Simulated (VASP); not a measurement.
A run of VASP 6.6.1 is set up as follows.

Contents of INCAR:

```
SYSTEM = H2C
ALGO = Normal
EDIFF = 1E-6
ENCUT = 400
GGA = PE
ISIF = 2
ISMEAR = 0
ISYM = 0
LASPH = .TRUE.
LCHARG = .FALSE.
LREAL = .FALSE.
LWAVE = .FALSE.
NELM = 60
PREC = Accurate
SIGMA = 0.01
```

File KPOINTS:

```
k-points
0
G
  1 1 1
  0 0 0
```

File POSCAR:

```
H2C                                     
1.0
   13.0146151263      0.0000000000      0.0000000000
    0.0000000000     13.5146151263      0.0000000000
    0.0000000000      0.0000000000     14.0146151263
  C               H             
     2     4
Selective dynamics
Direct
     0.5432027012999967    0.4875295362000003    0.4812177697999971   F   F   F
     0.4557463640286073    0.5202657865661985    0.5192355659677074   T   T   T
     0.5651186702230939    0.4096132336611897    0.4843618238086328   T   T   T
     0.5968691103297031    0.5371520237344053    0.4452231535384664   T   T   T
     0.4342162623295124    0.5983133022806838    0.5158786262629017   T   T   T
     0.4023410632690648    0.4702679784634422    0.5551685940794859   T   T   T
```

Potentials or basis: VASP PAW PBE potentials, release 64 (C, H).

The run is started by

```console
$ cat potpaw_PBE.64/C/POTCAR potpaw_PBE.64/H/POTCAR > POTCAR
$ mpirun -np 4 vasp_gam > vasp.out
```

Predict the gap between the frontier levels.

5.68 eV.

Estimate the largest force.

0.042 eV/Å.

Forces on the atoms (eV/Å):
```
C    0.036 -0.014 -0.017
C    0.002 -0.001 -0.001
H   -0.006 -0.018  0.007
H    0.003  0.019 -0.005
H   -0.023 -0.014  0.015
H   -0.012  0.028  0.002
```

 Expect the measured gap to be larger: semilocal functionals such as PBE lack the derivative discontinuity.

Time and hardware: the PBE single point behind this (6 atoms in its input) needed 34 s (wall time) on 4 MPI ranks of Intel Xeon 6975P-C (Granite Rapids). The host was shared with other jobs.
